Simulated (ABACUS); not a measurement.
Write the native input for ABACUS 3.10.1 that does the following.

| Quantity | Value |
| --- | --- |
| Task | relaxation of cell and atoms |
| Functional | PBE |
| Potentials or basis | PseudoDojo NC SR 0.4.1 PBE standard, lanthanides 3+ (f in core) |
| Cutoff | 1361 eV |
| Density cutoff | 5442 eV |
| Basis | DZP LCAO (the cutoffs set its grid) |
| k mesh | 6 × 3 × 2 |
| Occupations | fermi-dirac, width 0.05 eV |
| Spin | no spin polarisation |
| Radial cutoff of the potentials (pseudo_rcut) | 10 bohr |
| Max steps of the relaxation | 60 |
| Force threshold | 0.005 eV/Å |
| Optimiser | cg |
| Stress threshold | 0.5 kbar |
| SCF threshold on the density | 1e-07 |
| Max SCF steps | 100 |
| Eigensolver | genelpa |
| Mixing | broyden |
| Mixing share | 0.7 |
| Symmetry key | 1 |

The system is TmGa3Hg3As2N4.

```xyz
13
Lattice="3.3629 0.0035 0.0298 -0.0355 8.2407 0.0576 -0.3959 -2.7550 9.5863" Properties=species:S:1:pos:R:3 pbc="T T T"
Tm    0.6924    4.8989    6.6585
Ga    0.7222    0.2020    5.3678
Ga    2.3922    5.8112    4.3893
Ga    2.4039    2.4130    4.7904
Hg    1.9522    5.6807    1.8959
Hg    0.8501    1.5746    1.8464
Hg    2.3640    0.9577    8.3490
As    0.6243   -1.2859    8.9273
As    0.6936    3.0917    9.0355
N     2.3973    0.8923    6.0657
N     2.3864    4.1606    5.5715
N     0.6914    6.5601    5.1406
N     0.7318    1.7770    3.9210
```

The cell was built by a generator and needn't be a form met in nature.

The input as run:

INPUT

```
INPUT_PARAMETERS
suffix              TmGa3Hg3As2N4
calculation         cell-relax
basis_type          lcao
pseudo_dir          ./
orbital_dir         ./
symmetry            1
dft_functional      pbe
ecutwfc             100
pseudo_rcut         10
nspin               1
nbands              96
ks_solver           genelpa
smearing_method     fd
smearing_sigma      0.00367493
scf_thr             1e-07
scf_nmax            100
mixing_type         broyden
mixing_beta         0.7
cal_force           1
cal_stress          1
out_mul             1
relax_nmax          60
force_thr_ev        0.005
relax_method        cg
out_stru            1
stress_thr          0.5
```

STRU

```
ATOMIC_SPECIES
Tm 168.9342 Tm.upf
Ga 69.7230 Ga.upf
Hg 200.5920 Hg.upf
As 74.9216 As.upf
N 14.0070 N.upf

NUMERICAL_ORBITAL
Tm_confined-atom_8au_3s2p2d1f.orb
Ga_confined-atom_8au_2s2p2d.orb
Hg_confined-atom_7au_3s2p2d1f.orb
As_confined-atom_7au_2s2p2d.orb
N_confined-atom_6au_2s2p1d.orb

LATTICE_CONSTANT
1.8897261246

LATTICE_VECTORS
3.3629400000 0.0034600000 0.0297700000
-0.0355100000 8.2407300000 0.0576400000
-0.3959300000 -2.7550000000 9.5863200000

ATOMIC_POSITIONS
Cartesian

Tm
0.0
1
0.6924255874 4.8988505881 6.6585265061 1 1 1

Ga
0.0
3
0.7221968882 0.2020441114 5.3678189097 1 1 1
2.3921557712 5.8112195941 4.3893368406 1 1 1
2.4039369862 2.4130048080 4.7903652229 1 1 1

Hg
0.0
3
1.9521867151 5.6807088746 1.8959375850 1 1 1
0.8501112220 1.5746107017 1.8463583791 1 1 1
2.3640285428 0.9576520594 8.3490173808 1 1 1

As
0.0
2
0.6242856112 -1.2859480384 8.9272659549 1 1 1
0.6935648016 3.0916669368 9.0355385067 1 1 1

N
0.0
4
2.3972741750 0.8922641120 6.0657063907 1 1 1
2.3864027963 4.1605965824 5.5715243494 1 1 1
0.6913965598 6.5600905247 5.1406083321 1 1 1
0.7318187943 1.7770119742 3.9209767417 1 1 1
```

KPT

```
K_POINTS
0
Gamma
6 3 2 0 0 0
```

Potentials or basis: PseudoDojo NC SR 0.4.1 PBE standard, lanthanides 3+ (f in core), DZP LCAO (the cutoffs set its grid).

Launch:

```console
$ OMP_NUM_THREADS=1 mpirun -np 8 abacus > log
```

Results of the run:

| Quantity | Value |
| --- | --- |
| Largest force after relaxing | 0.004 eV/Å |
| Mulliken charges | Tm +1.13; Ga +0.62, +0.11, +0.50; Hg +0.22, +0.29, +0.34; As -0.29, -0.35; N -0.64, -0.71, -0.63, -0.59 e |

Caveat: the atomic orbitals were generated for these runs and aren't a published set; Mulliken charges move with the basis; the local potential of these files has a noisy tail that shifts the pressure, which isn't listed; the basis of atomic orbitals isn't converged, which shifts pressures, moduli and gaps; the run has no spin polarisation.

It took 14 min on 8 MPI ranks on Intel(R) Xeon(R) 6975P-C (Granite Rapids), with other jobs on the host, peak memory 7.6 GiB a rank.
